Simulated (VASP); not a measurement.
# B: self-consistent run

B, Cm (no. 8), 12 atoms in the cell. PBE; PAW potentials B (PBE set).

The cell is changed on purpose: last atom moved by 0.04 Å along z, cell strained by -1.0% along z.

What the run is for: forces.

## Input

INCAR:
```
ADDGRID = F ; ALGO = Normal
EDIFF = 1E-8 ; EFERMI = MIDGAP
ENCUT = 670 ; GGA = PE
GGA_COMPAT = F ; ISIF = 2
ISMEAR = 0 ; KPAR = 4
LASPH = T ; LCHARG = F
LREAL = F ; LWAVE = F
NBANDS = 58 ; NELM = 120
PREC = Accurate ; SIGMA = 0.03
```

KPOINTS:
```
Automatic mesh
0
Gamma
  9 9 9
  0 0 0
```

POSCAR:
```
B
1.0
    2.4589500000      1.4196754444      4.1515650000
   -2.4589500000      1.4196754444      4.1515650000
    0.0000000000     -2.8393508888      4.1515650000
B
12
Direct
    0.7788200000      0.7788200000      0.3694000000
    0.3694000000      0.7788200000      0.7788200000
    0.7788200000      0.3694000000      0.7788200000
    0.6306000000      0.2211800000      0.2211800000
    0.2211800000      0.2211800000      0.6306000000
    0.2211800000      0.6306000000      0.2211800000
    0.9898100000      0.9898100000      0.3463900000
    0.3463900000      0.9898100000      0.9898100000
    0.9898100000      0.3463900000      0.9898100000
    0.6536100000      0.0101900000      0.0101900000
    0.0101900000      0.0101900000      0.6536100000
    0.0133695200      0.6567895200      0.0133695200
```

Commands:
```
cat potpaw_PBE.64/B/POTCAR > POTCAR
mpirun -np 4 vasp_std > vasp.out
```

## Result

- Pressure (GPa): -0.01
- Gap on the mesh (eV): 1.568
- Fermi level (eV): 6.569

Levels at the zone centre (eV from the valence top there):

| 1 | 2 | 3 |
|---|---|---|
| -0.245 | 0.000 | 2.010 |

The largest force is 1.086 eV/A.

VASP 6.6.1 took 406 s on 4 cores (Intel Xeon Platinum 8259CL @ 2.50GHz (Skylake/Cascade Lake)), a shared host.
